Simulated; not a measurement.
# The perfect armchair MoS2 nanoribbon (N = 6, bare edges)

Wanted: the relaxed geometry and the bands of the armchair MoS2 nanoribbon (N = 6, bare edges).

Main program and level: unnamed code; DFT PBE, plane waves, PAW; relaxation of a wire's period, in the first sound run; inputs show where later runs differ.

## Step 1: The structure

The cell holds 18 atoms: 6 Mo and 12 S. Its edges and angles: a = 14.950 Å, b = 10.120 Å, c = 5.508 Å, α = 90.0°, β = 90.0°, γ = 90.0°. Vacuum lies along a and b. The structure's axis is c.

## Step 2: The relaxed wire

Band widths follow the bond lengths, so the wire is relaxed first. The atoms and the third cell vector are free; the box across stays fixed as vacuum. Moments are seeded so that a magnetic state can form if it lies lower. A Fermi-Dirac smearing is set since the result may be a metal. The pressure printed is a third of the stress's trace over the whole box, vacuum included; only the stress along the axis is relaxed.

Input file input.yaml:

```yaml
crystal:
  lattice:
    - [14.95, 0.0, 0.0]
    - [0.0, 10.12, 0.0]
    - [0.0, 0.0, 5.5079215681]
  atoms:
    - { symbol: Mo, position: [0.234113712, 0.5, 0.0], spin: 0.3 }
    - { symbol: Mo, position: [0.446822742, 0.5, 0.0] }
    - { symbol: Mo, position: [0.659531773, 0.5, 0.0] }
    - { symbol: S, position: [0.234113712, 0.654150198, 0.333333333] }
    - { symbol: S, position: [0.234113712, 0.345849802, 0.333333333] }
    - { symbol: S, position: [0.446822742, 0.654150198, 0.333333333] }
    - { symbol: S, position: [0.446822742, 0.345849802, 0.333333333] }
    - { symbol: S, position: [0.659531773, 0.654150198, 0.333333333] }
    - { symbol: S, position: [0.659531773, 0.345849802, 0.333333333] }
    - { symbol: Mo, position: [0.340468227, 0.5, 0.5] }
    - { symbol: Mo, position: [0.553177258, 0.5, 0.5] }
    - { symbol: Mo, position: [0.765886288, 0.5, 0.5], spin: 0.3 }
    - { symbol: S, position: [0.340468227, 0.654150198, 0.833333333] }
    - { symbol: S, position: [0.340468227, 0.345849802, 0.833333333] }
    - { symbol: S, position: [0.553177258, 0.654150198, 0.833333333] }
    - { symbol: S, position: [0.553177258, 0.345849802, 0.833333333] }
    - { symbol: S, position: [0.765886288, 0.654150198, 0.833333333] }
    - { symbol: S, position: [0.765886288, 0.345849802, 0.833333333] }
magnetization:
  spin_polarized: true
kpoints:
  mp_grid: { grid: [1, 1, 15] }
scf:
  occupations: { method: fermi_dirac, width: 0.05 }
hamiltonian:
  xc: pbe
relax:
  cell: { fix: [a, b, alpha, beta, gamma] }
  max_steps: 45
  f_tol: 0.03
```

Run with:

```console
$ dft run input.yaml --threads 4 --pin off --max-ram 16384MiB --backend cpu --events-out ev --progress --plain --runs-dir out
```

Numbers of over 12 decimals in the logs are rounded to 6 here.

Log:

```text
Engine: dft, aarch64-unknown-linux-gnu
Pseudopotentials: kind: paw
Pseudopotential: Mo, paw, valence charge 14, recommended cutoff 420 eV (normal), Mo.paw
Pseudopotential: S, paw, valence charge 6, recommended cutoff 420 eV (normal), S.paw
Functional definition: PBE
  parameter kappa = 0.804
  parameter beta = 0.066725
  exchange = pbe_x(kappa = kappa, mu = beta*pi^2/3)
  correlation = pbe_c(beta = beta)
Crystal: 18 atoms, lattice volume = 833.315 Å³
Basis set: ecut = 420 eV, 16231 PW (Γ), exchange–correlation on 200×144×80 points (8 copies of the dense FFT grid, shifted against one another)
Bands: 97, of which v1, the nominal top of the filled ones, is band 78 counted from 1 (77 counted from 0)
Symmetry: 4 space group operations
Space group: Pmc21 (ITA 26), of the structure as read, at distance tolerance 9.4e-5 Å
Magnetic group: BNS 26.66 (UNI 164), of the structure as read, at distance tolerance 9.4e-5 Å
k-points: 8 of 15 (time reversal used)
Non-local potential: Mo, projectors of the file, l = 0: 3, l = 1: 2, l = 2: 2, l = 3: 1
Non-local potential: S, projectors of the file, l = 0: 2, l = 1: 2, l = 2: 2
PAW form: soft (Blöchl's): semilocal exchange-correlation on the pseudo side does not see the compensation charge
PAW one-centre angular grid: Mo, 590 points (default); XC on 64 Gauss nodes
PAW one-centre angular grid: S, 110 points (default); XC on 64 Gauss nodes
Initial density: superposition of atomic densities (neutral atoms: chi_scale 0, normalization atom)
Starting moments: Σ|m| = 0.6 μB on 2 of 18 sites
Initial wavefunctions: pseudopotential atomic-orbital guess
Functional: x = pbe(κ = 0.804, μ = 0.219515), c = pbe(β = 0.066725)
SCF iter   1: F=—  HF=-40577.966667 eV  |F-HF|=—  |Δ(HF+E_count)|=         —  Δρ=2.91e-2 (↑2.91e-2 ↓2.82e-2)  dr2=4.82e1  dr2_m=9.08e-3  M=0.129 μB ∫|m|=0.545 μB  β_m=0.30  ethr=3.10e-3  ⟨swp⟩=8.1  Hψ=6870  notcnv=0
Mixer restart at iter 1: flushing history
preconditioner: auto → LDOS  [metal: Δε(μ)=0.085 eV  Ē_g=7.898 eV  σ=0.050 eV  W_gap=0.40  n_scr=116 (ndim 8)  ℏωp=13.4 eV  f_vac=0.508  D(μ)=2.43/eV (n_scr^D=4)]
spin=Collinear: LDOS preconditioning applied to the charge; magnetization (m = ρ↑ − ρ↓) channel mixes plain (no charge-response kernel on spin).
SCF iter   2: F=—  HF=-40569.508088 eV  |F-HF|=—  |Δ(HF+E_count)|=    8.46e0  Δρ=1.14e-2 (↑1.14e-2 ↓1.09e-2)  dr2=7.93e0  dr2_m=5.54e-3  M=0.043 μB ∫|m|=0.557 μB  β_m=0.33  ethr=3.10e-3  ⟨swp⟩=3.0  Hψ=3431  notcnv=0  defer=87
preconditioner: auto → Resta (q_TF=auto, 2.064 Å⁻¹)  ε∞=4.5  [insulator: Δε(μ)=0.226 eV  Ē_g=7.113 eV  σ=0.050 eV  W_gap=0.80  n_scr=116 (ndim 8)  ℏωp=13.4 eV  f_vac=0.516  D(μ)=0.99/eV (n_scr^D=2)  ε∞_Penn≈4.5  vacuum switching on, ρ_ref=3.7e-3 e/Å³]
spin=Collinear: Resta preconditioning applied to the charge; magnetization (m = ρ↑ − ρ↓) channel mixes plain (no charge-response kernel on spin).
SCF iter   3: F=—  HF=-40568.686879 eV  |F-HF|=—  |Δ(HF+E_count)|=   8.21e-1  Δρ=7.29e-3 (↑7.29e-3 ↓7.28e-3)  dr2=1.85e0  dr2_m=2.41e-3  M=0.069 μB ∫|m|=0.526 μB  β_m=0.42  ethr=3.10e-3  ⟨swp⟩=3.2  Hψ=2568  notcnv=0  defer=72
SCF iter   4: F=—  HF=-40568.362984 eV  |F-HF|=—  |Δ(HF+E_count)|=   3.24e-1  Δρ=3.94e-3 (↑3.87e-3 ↓3.94e-3)  dr2=6.43e-1  dr2_m=9.98e-4  M=0.067 μB ∫|m|=0.477 μB  β_m=0.49  ethr=1.18e-3  ⟨swp⟩=2.9  Hψ=2296  notcnv=0  defer=72
SCF iter   5: F=—  HF=-40568.355601 eV  |F-HF|=—  |Δ(HF+E_count)|=   7.38e-3  Δρ=2.60e-3 (↑2.60e-3 ↓2.56e-3)  dr2=4.92e-1  dr2_m=6.15e-4  M=0.042 μB ∫|m|=0.421 μB  β_m=0.42  ethr=4.12e-4  ⟨swp⟩=3.0  Hψ=2606  notcnv=0  defer=76
SCF iter   6: F=—  HF=-40568.313988 eV  |F-HF|=—  |Δ(HF+E_count)|=   4.16e-2  Δρ=7.75e-4 (↑7.34e-4 ↓7.75e-4)  dr2=2.36e-2  dr2_m=3.96e-4  M=0.046 μB ∫|m|=0.381 μB  β_m=0.52  ethr=3.16e-4  ⟨swp⟩=2.8  Hψ=2160  notcnv=0  defer=80
SCF iter   7: F=—  HF=-40568.318760 eV  |F-HF|=—  |Δ(HF+E_count)|=         —  Δρ=5.87e-4 (↑5.87e-4 ↓5.35e-4)  dr2=6.39e-3  dr2_m=1.59e-3  M=0.020 μB ∫|m|=0.236 μB  β_m=0.52  ethr=1.51e-5  ⟨swp⟩=2.1  Hψ=2441  notcnv=0  defer=80
SCF iter   8: F=—  HF=-40568.319540 eV  |F-HF|=—  |Δ(HF+E_count)|=   7.80e-4  Δρ=3.71e-4 (↑3.71e-4 ↓3.37e-4)  dr2=1.65e-3  dr2_m=7.60e-4  M=0.015 μB ∫|m|=0.185 μB  β_m=0.76  ethr=4.09e-6  ⟨swp⟩=1.8  Hψ=1976  notcnv=0  defer=80
SCF iter   9: F=—  HF=-40568.320163 eV  |F-HF|=—  |Δ(HF+E_count)|=   6.23e-4  Δρ=1.46e-4 (↑1.46e-4 ↓1.27e-4)  dr2=2.86e-4  dr2_m=1.15e-4  M=0.007 μB ∫|m|=0.084 μB  β_m=0.86  ethr=1.06e-6  ⟨swp⟩=2.0  Hψ=2549  notcnv=0  defer=80
SCF iter  10: F=—  HF=-40568.320238 eV  |F-HF|=—  |Δ(HF+E_count)|=   7.49e-5  Δρ=6.75e-5 (↑5.42e-5 ↓6.75e-5)  dr2=1.25e-5  dr2_m=2.65e-5  M=0.003 μB ∫|m|=0.042 μB  β_m=0.93  ethr=1.83e-7  ⟨swp⟩=2.0  Hψ=2771  notcnv=0  defer=80
SCF iter  11: F=—  HF=-40568.320293 eV  |F-HF|=—  |Δ(HF+E_count)|=   5.51e-5  Δρ=3.00e-5 (↑2.77e-5 ↓3.00e-5)  dr2=2.29e-5  dr2_m=4.52e-6  M=0.001 μB ∫|m|=0.018 μB  β_m=0.96  ethr=8.01e-9  ⟨swp⟩=3.0  Hψ=3189  notcnv=0  defer=80
SCF iter  12: F=—  HF=-40568.320298 eV  |F-HF|=—  |Δ(HF+E_count)|=   5.01e-6  Δρ=1.85e-5 (↑1.85e-5 ↓1.55e-5)  dr2=2.58e-5  dr2_m=4.56e-7  M=0.000 μB ∫|m|=0.005 μB  β_m=0.78  ethr=8.01e-9  ⟨swp⟩=2.5  Hψ=2872  notcnv=0  defer=80
SCF iter  13: F=—  HF=-40568.320299 eV  |F-HF|=—  |Δ(HF+E_count)|=   8.76e-7  Δρ=1.21e-5 (↑1.08e-5 ↓1.21e-5)  dr2=1.05e-5  dr2_m=2.78e-7  M=0.000 μB ∫|m|=0.004 μB  β_m=0.64  ethr=8.01e-9  ⟨swp⟩=2.0  Hψ=2759  notcnv=0  defer=80
SCF iter  14: F=—  HF=-40568.320298 eV  |F-HF|=—  |Δ(HF+E_count)|=   5.00e-7  Δρ=5.17e-6 (↑4.00e-6 ↓5.17e-6)  dr2=4.31e-7  dr2_m=1.16e-7  M=0.000 μB ∫|m|=0.003 μB  β_m=0.77  ethr=6.72e-9  ⟨swp⟩=2.0  Hψ=2090  notcnv=0  defer=80
SCF iter  15: F=—  HF=-40568.320299 eV  |F-HF|=—  |Δ(HF+E_count)|=   2.81e-7  Δρ=3.58e-6 (↑3.17e-6 ↓3.58e-6)  dr2=6.15e-7  dr2_m=3.18e-8  M=0.000 μB ∫|m|=0.001 μB  β_m=0.77  ethr=2.76e-10  ⟨swp⟩=2.0  Hψ=2834  notcnv=0  defer=80
SCF iter  16: F=—  HF=-40568.320299 eV  |F-HF|=—  |Δ(HF+E_count)|=   2.50e-9  Δρ=1.74e-6 (↑1.62e-6 ↓1.74e-6)  dr2=7.83e-8  dr2_m=1.55e-8  M=0.000 μB ∫|m|=0.001 μB  β_m=0.79  ethr=2.76e-10  ⟨swp⟩=2.0  Hψ=2148  notcnv=0  defer=80
SCF iter  17: F=—  HF=-40568.320299 eV  |F-HF|=—  |Δ(HF+E_count)|=   2.09e-8  Δρ=9.26e-7 (↑9.26e-7 ↓8.29e-7)  dr2=1.24e-8  dr2_m=4.81e-9  M=0.000 μB ∫|m|=0.000 μB  β_m=0.86  ethr=5.02e-11  ⟨swp⟩=2.0  Hψ=2800  notcnv=0  defer=80
SCF iter  18: F=—  HF=-40568.320299 eV  |F-HF|=—  |Δ(HF+E_count)|=   8.04e-9  Δρ=4.50e-7 (↑3.99e-7 ↓4.50e-7)  dr2=4.13e-9  dr2_m=9.71e-10  M=0.000 μB ∫|m|=0.000 μB  β_m=0.85  ethr=7.97e-12  ⟨swp⟩=2.0  Hψ=2858  notcnv=0  defer=80
[...]
preconditioner: auto → Resta (q_TF=auto, 2.067 Å⁻¹)  ε∞=4.6  [insulator: Δε(μ)=0.458 eV  Ē_g=7.063 eV  σ=0.050 eV  W_gap=0.98  n_scr=116 (ndim 8)  ℏωp=13.4 eV  f_vac=0.530  D(μ)=0.38/eV (n_scr^D=0)  ε∞_Penn≈4.6  vacuum switching on, ρ_ref=3.6e-3 e/Å³]
spin=Collinear: Resta preconditioning applied to the charge; magnetization (m = ρ↑ − ρ↓) channel mixes plain (no charge-response kernel on spin).
SCF iter   2: F=—  HF=-40569.043623 eV  |F-HF|=—  |Δ(HF+E_count)|=   3.79e-4  Δρ=2.01e-6 (↑2.01e-6 ↓2.01e-6)  dr2=2.07e-8  dr2_m=2.20e-13  M=-0.000 μB ∫|m|=0.000 μB  β_m=0.62  ethr=9.15e-11  ⟨swp⟩=3.1  Hψ=3294  notcnv=0
SCF iter   3: F=—  HF=-40569.043623 eV  |F-HF|=—  |Δ(HF+E_count)|=   2.56e-8  Δρ=3.67e-7 (↑3.65e-7 ↓3.67e-7)  dr2=3.83e-9  dr2_m=7.49e-14  M=-0.000 μB ∫|m|=0.000 μB  β_m=0.71  ethr=1.33e-11  ⟨swp⟩=2.0  Hψ=2790  notcnv=0
SCF iter   4: F=—  HF=-40569.043623 eV  |F-HF|=—  |Δ(HF+E_count)|=   1.74e-9  Δρ=2.60e-7 (↑2.60e-7 ↓2.60e-7)  dr2=5.92e-9  dr2_m=2.89e-14  M=-0.000 μB ∫|m|=0.000 μB  β_m=0.71  ethr=2.46e-12  ⟨swp⟩=2.5  Hψ=2896  notcnv=0
SCF iter   5: F=—  HF=-40569.043623 eV  |F-HF|=—  |Δ(HF+E_count)|=  6.26e-10  Δρ=6.78e-8 (↑6.78e-8 ↓6.78e-8)  dr2=3.46e-10  dr2_m=1.62e-14  M=-0.000 μB ∫|m|=0.000 μB  β_m=0.75  ethr=2.46e-12  ⟨swp⟩=2.0  Hψ=2142  notcnv=0
SCF iter   6: F=—  HF=-40569.043623 eV  |F-HF|=—  |Δ(HF+E_count)|=  7.28e-12  Δρ=4.81e-8 (↑4.75e-8 ↓4.81e-8)  dr2=2.03e-10  dr2_m=4.46e-15  M=-0.000 μB ∫|m|=0.000 μB  β_m=0.60  ethr=1.00e-12  ⟨swp⟩=1.0  Hψ=1552  notcnv=0
SCF iter   7: F=—  HF=-40569.043623 eV  |F-HF|=—  |Δ(HF+E_count)|=  2.91e-11  Δρ=1.49e-8 (↑1.49e-8 ↓1.40e-8)  dr2=1.26e-11  dr2_m=3.46e-15  M=-0.000 μB ∫|m|=0.000 μB  β_m=0.63  ethr=1.00e-12  ⟨swp⟩=1.0  Hψ=1552  notcnv=0
SCF iter   8: F=-40569.043623 eV  HF=-40569.043623 eV  |F-HF|=1.16e-10  |Δ(HF+E_count)|=  2.18e-11  Δρ=3.49e-8 (↑3.49e-8 ↓3.44e-8)  dr2=1.18e-10  dr2_m=1.25e-15  M=-0.000 μB ∫|m|=0.000 μB  ethr=1.00e-12  ⟨swp⟩=2.0  Hψ=4176  notcnv=0
the starting moments were not kept: the SCF closed with an absolute magnetisation of 2.4e-7 μB, where they sum to 0.6 μB in size (2 sites). That is at most 0.1 of that sum. Measured as dr2_m measures the in/out step, that magnetisation stands 2.5e-15 eV from none, at or under the dr2_threshold of 1.8e-10 eV: it is no larger than a step whose dr2_m would equal this threshold.
SCF 7 converged in 8 iterations: F = -40569.043623 eV  dr2 = 1.18e-10
relax step   7: F+E_penalty+E_count = -40569.04362304 eV  Δ(F+E_penalty+E_count) = +3.747e-4 eV  max|allowed force component| = 1.124e-2 eV/Å  Δτ_max = 0.0000 Å  P = +0.020 GPa  Ω = 823.886 Å³  fix = [a, b, alpha, beta, gamma]  reactions: a -0.006, b +0.042 GPa  stress off target by 2.37e-2 GPa on what of the cell is left free  SCF on the basis re-selected at this cell (its energy is not comparable with the rows above)  (8 SCF iters)
basis re-selected at this cell: Δ(F+E_penalty+E_count) = +3.747e-4 eV, ΔP = +0.000 GPa vs the last step (what re-selecting the basis moved, of the pressure what is left beyond the Pulay correction that the steps carried, after the strain that the cell walked since its last selection, with what the two solves' SCF thresholds leave and, on support functions, any second-order correction that the steps lacked; it is no m [...]
SCF converged after 8 iterations
Magnetization: -0.0000 μB (78.0000 up, 78.0000 down)
Absolute magnetization: 0.0000 μB (∫|ρ↑−ρ↓|, with the PAW one-centre terms)
Spin contamination: 0.0000 ħ² per cell (⟨S²⟩ above its minimum at these occupations)
Per-site moments (μB) at R_I (Å): [(-2.9004173492437038e-8, 0.944738), (1.3618797867074896e-9, 0.993143), (2.3587191968057716e-8, 0.978512), (3.804879495178591e-9, 0.944738), (3.804879463057967e-9, 0.944738), (-1.5847882276098958e-9, 0.993143), (-1.584788227284708e-9, 0.993143), (6.4359255290454e-10, 0.978512), (6.435926509338047e-10, 0.978512), (2.3587191871668238e-8, 0.978512), (1.3618798352192546e-9, 0.993143), (-2.9004173538698183e-8, 0.944738), (6.43592533673862e-10, 0.978512), (6.435925749480682e-10, 0.978512), (-1.5847882507748944e-9, 0.993143), (-1.584788165652555e-9, 0.993143), (3.804879482184916e-9, 0.944738), (3.804879527086333e-9, 0.944738)]
Free energy (F): -40569.043623 eV
Harris-Foulkes:  -40569.043623 eV  (|F-HF|=1.16e-10)
Internal energy: -40569.037482 eV  (E = F + TS)
E sigma→0 (E₀):  -40569.040552 eV
Entropy (-TS):   -0.006141 eV (-0.341 meV/atom)
Fermi energy:    1.035329 eV
--- Per-component energies (eV) ---
  E_band       = -2421.725842
  E_kinetic    = 3923.573147
  E_local      = -42285.123026  (includes V_loc(G=0)·N_el)
  E_nonlocal   = 1198.463348
  E_hartree    = 19039.166007
  E_xc         = -2261.048773
  E_vxc        = -2415.891612  (∫ρ·V_xc dr)
  E_paw        = -26409.937935  (= ΣΔE_a)
  E_vpaw       = -921.079953  (= ΣTr[D̂ρ^β])
  E_aug_tail   = 0.000261  (compensation charges beyond the density's cutoff)
  E_ewald      = 6225.869490
  E_smearing   = -0.006141  (= −TS)
  E_closure    = 0.000000  (closes the sum)
  Σ components = -40569.043623   (vs F -40569.043623, Δ=0.00e0)
--- Forces (eV/Å), atoms counted from 1 ---
  atom   1  Mo    -0.00809912     0.00000000     0.00445484
  atom   2  Mo     0.00072948     0.00000000     0.00156837
  atom   3  Mo     0.01124069     0.00000000    -0.00074005
  atom   4  S      0.00466879    -0.00319961     0.00016584
  atom   5  S      0.00466879     0.00319961     0.00016584
  atom   6  S      0.00465323    -0.00009389    -0.00112457
  atom   7  S      0.00465323     0.00009389    -0.00112457
  atom   8  S      0.00022429     0.00177043    -0.00168442
  atom   9  S      0.00022429    -0.00177043    -0.00168442
  atom  10  Mo    -0.01124069     0.00000000    -0.00074005
  atom  11  Mo    -0.00072948    -0.00000000     0.00156837
  atom  12  Mo     0.00809912    -0.00000000     0.00445484
  atom  13  S     -0.00022429     0.00177043    -0.00168442
  atom  14  S     -0.00022429    -0.00177043    -0.00168442
  atom  15  S     -0.00465323    -0.00009389    -0.00112457
  atom  16  S     -0.00465323     0.00009389    -0.00112457
  atom  17  S     -0.00466879    -0.00319961     0.00016584
  atom  18  S     -0.00466879     0.00319961     0.00016584
  max |Σ_I F_I| component: 6.28e-6 eV/Å
--- Stress (GPa, compression-positive) ---
       -0.006264      -0.000000      -0.000000
       -0.000000       0.041586      -0.000000
       -0.000000      -0.000000       0.023745
  P = ⅓ Tr σ = 0.0197 GPa (0.197 kbar)
--- Relaxed structure (6 steps of the walk, 6 accepted, 1 SCFs on fresh bases) ---
  F+E_penalty+E_count = -40569.04362304 eV   max|allowed force component| = 1.124e-2 eV/Å   (the final SCF, on the basis selected at the relaxed cell)
  cell:  # Å, volume = 823.8863 Å³
    - [14.95, 0.0, 0.0]
    - [0.0, 10.12, 0.0]
    - [0.0, 0.0, 5.445598]
  atoms:
    - { symbol: Mo, position: [0.245680, 0.5, 0.019568] }
    - { symbol: Mo, position: [0.446487, 0.5, -0.00551927] }
    - { symbol: Mo, position: [0.665678, 0.5, 0.008887] }
    - { symbol: S, position: [0.227561, 0.653533, 0.324526] }
    - { symbol: S, position: [0.227561, 0.346467, 0.324526] }
    - { symbol: S, position: [0.443735, 0.651834, 0.334771] }
    - { symbol: S, position: [0.443735, 0.348166, 0.334771] }
    - { symbol: S, position: [0.658452, 0.658479, 0.329235] }
    - { symbol: S, position: [0.658452, 0.341521, 0.329235] }
    - { symbol: Mo, position: [0.334322, 0.5, 0.508887] }
    - { symbol: Mo, position: [0.553513, 0.5, 0.494481] }
    - { symbol: Mo, position: [0.754320, 0.5, 0.519568] }
    - { symbol: S, position: [0.341548, 0.658479, 0.829235] }
    - { symbol: S, position: [0.341548, 0.341521, 0.829235] }
    - { symbol: S, position: [0.556265, 0.651834, 0.834771] }
    - { symbol: S, position: [0.556265, 0.348166, 0.834771] }
    - { symbol: S, position: [0.772439, 0.653533, 0.824526] }
    - { symbol: S, position: [0.772439, 0.346467, 0.824526] }
```

Run time: 5 min. Hardware: 4 threads of Arm Neoverse V2, shared host; peak memory 2.3 GiB; 19 min of CPU time.

Step by step:

```
step  energy less that of the first step (eV)  largest force component (eV/Å)  pressure (GPa)  volume (Å³)
   1                                   0.0000                          1.8590           -1.22       833.32
   2                                  -0.6412                          0.7344            0.32       822.19
   3                                  -0.7027                          0.2597            0.03       823.42
   4                                  -0.7197                          0.1585            0.03       822.84
   5                                  -0.7226                          0.0635           -0.02       824.22
   6                                  -0.7237                          0.0112            0.02       823.89
  7*                                  -0.7233                          0.0112            0.02       823.89
```

Relaxation steps marked * repeat the geometry before them on a plane-wave basis chosen anew for their cell, so energy and pressure can jump there.

Forces are held to the 4 operations that the run works with; a distortion that breaks them can't arise in this run.

```
cell as run  before  after  change
      c (Å)   5.508  5.446  -1.1 %
```

The atoms that moved most (Å, along periodic axes as changes of fractional coordinates times the final cell, across vacuum about the mean position):

```
atom      dx      dy      dz  length
 Mo1   0.173   0.000   0.107   0.203
Mo12  -0.173   0.000   0.107   0.203
 S18   0.098   0.006  -0.048   0.109
 S17   0.098  -0.006  -0.048   0.109
  S5  -0.098   0.006  -0.048   0.109
  S4  -0.098  -0.006  -0.048   0.109
Mo10  -0.092   0.000   0.048   0.104
 Mo3   0.092   0.000   0.048   0.104
```

Final coordinates:

```cif
data_structure
_symmetry_space_group_name_H-M 'P 1'
_symmetry_Int_Tables_number 1
_cell_length_a 14.9500
_cell_length_b 10.1200
_cell_length_c 5.4456
_cell_angle_alpha 90.000
_cell_angle_beta 90.000
_cell_angle_gamma 90.000
_cell_volume 823.89
loop_
_atom_site_label
_atom_site_type_symbol
_atom_site_fract_x
_atom_site_fract_y
_atom_site_fract_z
_atom_site_occupancy
Mo1 Mo 0.24568 0.50000 0.01957 1
Mo2 Mo 0.44649 0.50000 0.99448 1
Mo3 Mo 0.66568 0.50000 0.00889 1
S4 S 0.22756 0.65353 0.32453 1
S5 S 0.22756 0.34647 0.32453 1
S6 S 0.44373 0.65183 0.33477 1
S7 S 0.44373 0.34817 0.33477 1
S8 S 0.65845 0.65848 0.32923 1
S9 S 0.65845 0.34152 0.32923 1
Mo10 Mo 0.33432 0.50000 0.50889 1
Mo11 Mo 0.55351 0.50000 0.49448 1
Mo12 Mo 0.75432 0.50000 0.51957 1
S13 S 0.34155 0.65848 0.82923 1
S14 S 0.34155 0.34152 0.82923 1
S15 S 0.55627 0.65183 0.83477 1
S16 S 0.55627 0.34817 0.83477 1
S17 S 0.77244 0.65353 0.82453 1
S18 S 0.77244 0.34647 0.82453 1
```

This step gave:

* energy at zero smearing: -40569.0406 eV
* cell length along the wire: 5.446 Å

The cell's length comes to 5.446 Å with no moment.

[end of part 1 of 3]

[Logs are printed without paths, hosts, clocks, repeated set-up lines and the standing remarks that a program may print on its own settings, such as how far it seeks lower states.]

[Hosts, paths, dates, database ids (printed as entryN), source tags and the programs' standing remarks are cut or masked in the printed files.]
